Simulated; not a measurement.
## Relaxing thallium (simple cubic)

Method: DFT, revPBE, plane waves (420 eV) with PAW, scalar-relativistic. The PAW files were generated under PBE, with cores re-solved for the functional.

k-point mesh 10×10×10, Fermi-Dirac smearing 0.1 eV, no spin polarisation. Cell and atoms relax.

Starting structure:

```xyz
1
Lattice="3.1169 0.0000 0.0000 0.0000 3.1169 0.0000 0.0000 0.0000 3.1169" Properties=species:S:1:pos:R:3 pbc="T T T"
Tl    0.0000    0.0000    0.0000
```

**Question.** What cell does the relaxation end in?

**Answer.** Pm-3m with a = 3.310 Å; 36.27 Å³ per atom against 30.28 at the start (19.8 %).

**Question.** How much energy does the relaxation gain?

**Answer.** 77.8 meV per atom.

Path of the relaxation (the plane waves are chosen anew near the end, which can shift the energy a little):

```
step  E − E(final) (meV/atom)  V (Å³/atom)  P (GPa)  max force (eV/Å)
   0                    77.78       30.280     5.08             0.000
   1                     5.86       34.487     1.00             0.000
   2                     1.34       35.698     0.29             0.000
   3                     0.94       36.266     0.01             0.000
   4                     0.00       36.266    -0.02             0.000
```

Time and hardware: the revPBE relaxation behind this needed 5.1 s of wall time on 2 threads of Arm Neoverse N1. The host was shared with other jobs. The program was a development build.
